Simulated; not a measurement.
The calculation used DFT PBE, scalar-relativistic, plane waves, PAW. Settings: cutoff 420 eV, Γ-centred meshes spaced at most about 0.3 Å⁻¹, and about 0.25 Å⁻¹ or finer for metals (2π included), Gaussian smearing. No spin polarisation.

These are static total energies at zero pressure.

Two forms of Ti2WC3 were relaxed alike.

1. Space group P-62m (No. 189), hexagonal, a = 5.181 Å, c = 2.776 Å. Ti has 6 C at 2.24 Å, 2 Ti at 2.78 Å, 3 Ti at 2.99 Å and 3 W at 2.99 Å; W is surrounded by 6 C at 2.16 Å, 2 W at 2.78 Å and 6 Ti at 2.99 Å; C is surrounded by 2 W at 2.16 Å and 4 Ti at 2.24 Å.

2. Space group R32 (No. 155), trigonal, a = 5.178 Å, c = 8.298 Å. Ti is surrounded by 6 C at 2.17–2.29 Å, 1 W at 2.75 Å, 1 Ti at 2.80 Å, 3 W at 2.99 Å and 3 Ti at 2.99 Å; W is surrounded by 6 C at 2.18 Å, 2 Ti at 2.75 Å and 6 Ti at 2.99 Å; around C lie 4 Ti at 2.17–2.29 Å and 2 W at 2.18 Å.

Question: Which placement of the atoms is lower in energy, and by how much?

Answer: Cell 1 is lower, by 8 meV/atom. The two share one framework of sites and differ in which element sits where. Cell 1 has Ti and W ordered on tungsten carbide sites, space group P-62m (No. 189), 10.8 Å³/atom and no gap on its mesh; cell 2 has Ti and W ordered on tungsten carbide sites, space group R32 (No. 155), 10.7 Å³/atom and no gap. Counting C atoms around Ti and W (those within 1.25 times the shortest such distance or 1.15 times the sum of covalent radii), cell 1 and cell 2 both have Ti 6, W 6. Both come from invented guesses. The lowest form computed isn't among them: it has Ti and W ordered on rock salt sites, space group P-3m1 (No. 164), 10.2 Å³/atom and lies 0.48 eV/atom below the best shown.

The k mesh leaves some 4 meV/atom of noise in the energy of each metallic cell. Spin–orbit coupling, which can matter for W, is left out. Cells relaxed within their symmetry can be saddle points.
